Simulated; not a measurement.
Input

```yaml
crystal:
  lattice:
    - [-1.7771051713, 1.7771051713, 1.7771051713]
    - [1.7771051713, -1.7771051713, 1.7771051713]
    - [1.7771051713, 1.7771051713, -1.7771051713]
  atoms:
    - { symbol: Mg, position: [0.0, 0.0, 0.0] }
hamiltonian:
  xc: lda
  pseudopotentials:
    kind: paw
    paw:
      Mg: "pseudopotentials/Mg.paw"
basis:
  ecutwfc: 420
  fft_grid_basis: typed
kpoints:
  mp_grid: { grid: [14, 14, 14], shift: [0, 0, 0] }
magnetization:
  spin_polarized: false
scf:
  occupations: { method: fermi_dirac, width: 0.1 }
  lower_state_search: "off"
output:
  stress: true
```

Terminal output

```
Warning: the record states the generating functional pbe (its physics header spells it `PBE`), which answers neither for hamiltonian.xc's functional nor for the lda family's — results may be inconsistent (PPs are generated against a specific XC)
Engine: dft, aarch64-unknown-linux-gnu
Pseudopotentials: kind: paw
Pseudopotential: Mg, paw, valence charge 10, recommended cutoff 420 eV (normal) 
Functional definition: SPW92
  exchange = slater_x
  correlation = pw_c
Crystal: 1 atoms, lattice volume = 22.449 Å³
Basis set: ecut = 420 eV, 429 PW (Γ)
Bands: 9, of which v1, the nominal top of the filled ones, is band 5 counted from 1 (4 counted from 0)
Symmetry: 48 space group operations
Space group: Im-3m (ITA 229), of the structure as read, at distance tolerance 2.8e-5 Å
k-points: 104 of 2744
Non-local potential: Mg, projectors of the file, l = 0: 3, l = 1: 2, l = 2: 1
PAW form: soft (Blöchl's): semilocal exchange-correlation on the pseudo side does not see the compensation charge
PAW frozen core: Mg, regenerated for the run's functional, and the local potential with it (the file was generated under x = pbe(κ = 0.804, μ = 0.2195149727645171), c = pbe(β = 0.06672455060314922))
PAW one-centre angular grid: Mg, 110 points (default); XC on 64 Gauss nodes
Initial density: superposition of atomic densities (neutral atoms: chi_scale 0, normalization atom), corrected by the library's trained network
Initial wavefunctions: pseudopotential atomic-orbital guess
Functional: x = slater, c = lda
SCF iter   1: F=—  HF=-1901.581420 eV  |F-HF|=—  |Δ(HF+E_count)|=         —  Δρ=6.25e-3  dr2=2.96e-3  ethr=1.77e-3  ⟨swp⟩=5.7  Hψ=6619  notcnv=0
SCF iter   2: F=—  HF=-1901.577949 eV  |F-HF|=—  |Δ(HF+E_count)|=   3.47e-3  Δρ=1.84e-3  dr2=3.63e-4  ethr=2.96e-5  ⟨swp⟩=2.0  Hψ=2237  notcnv=0
SCF iter   3: F=—  HF=-1901.577748 eV  |F-HF|=—  |Δ(HF+E_count)|=   2.01e-4  Δρ=2.64e-4  dr2=1.84e-5  ethr=3.63e-6  ⟨swp⟩=2.0  Hψ=1352  notcnv=0
SCF iter   4: F=—  HF=-1901.577748 eV  |F-HF|=—  |Δ(HF+E_count)|=   6.10e-7  Δρ=2.63e-5  dr2=6.29e-8  ethr=1.84e-7  ⟨swp⟩=1.3  Hψ=975  notcnv=0
iter 5 did not close the SCF: its close was put off for the readings that it lacked (scf_convergence_deferred on its scf_iter line)
SCF iter   5: F=-1901.577748 eV  HF=-1901.577748 eV  |F-HF|=3.96e-11  |Δ(HF+E_count)|=   9.32e-8  Δρ=1.55e-6  dr2=2.34e-10  ethr=6.29e-10  ⟨swp⟩=2.0  Hψ=1474  notcnv=0
SCF iter   6: F=-1901.577748 eV  HF=-1901.577748 eV  |F-HF|=1.02e-11  |Δ(HF+E_count)|=  6.53e-11  Δρ=2.02e-7  dr2=7.60e-12  ethr=2.34e-12  ⟨swp⟩=1.1  Hψ=2826  notcnv=0
SCF 1 converged in 6 iterations: F = -1901.577748 eV  dr2 = 7.60e-12
SCF converged after 6 iterations
Free energy (F): -1901.577748 eV
Harris-Foulkes:  -1901.577748 eV  (|F-HF|=1.02e-11)
Internal energy: -1901.564544 eV  (E = F + TS)
E sigma→0 (E₀):  -1901.571146 eV
Entropy (-TS):   -0.013204 eV (-13.204 meV/atom)
Fermi energy:    5.687811 eV
--- Per-component energies (eV) ---
  E_band       = -356.314905
  E_kinetic    = 75.299127
  E_local      = -1611.066946  (includes V_loc(G=0)·N_el)
  E_nonlocal   = 96.662894
  E_hartree    = 574.245815
  E_xc         = -28.238209
  E_vxc        = -36.709381  (∫ρ·V_xc dr)
  E_paw        = -271.412160  (= ΣΔE_a)
  E_vpaw       = -28.992355  (= ΣTr[D̂ρ^β])
  E_aug_tail   = 0.000000  (compensation charges beyond the density's cutoff)
  E_ewald      = -737.205545
  E_core_change = 0.150479  (= ΣΔE_core)
  E_smearing   = -0.013204  (= −TS)
  E_closure    = -0.000000  (closes the sum)
  Σ components = -1901.577748   (vs F -1901.577748, Δ=0.00e0)
--- Stress (GPa, compression-positive) ---
       -1.389832      -0.000000      -0.000000
        0.000000      -1.389832      -0.000000
       -0.000000       0.000000      -1.389832
  P = ⅓ Tr σ = -1.3898 GPa (-13.898 kbar)
```

Cost: the run behind this needed 0.67 s of wall time on 2 threads of Arm Neoverse V2. The host was shared with other jobs. The program was a development build.
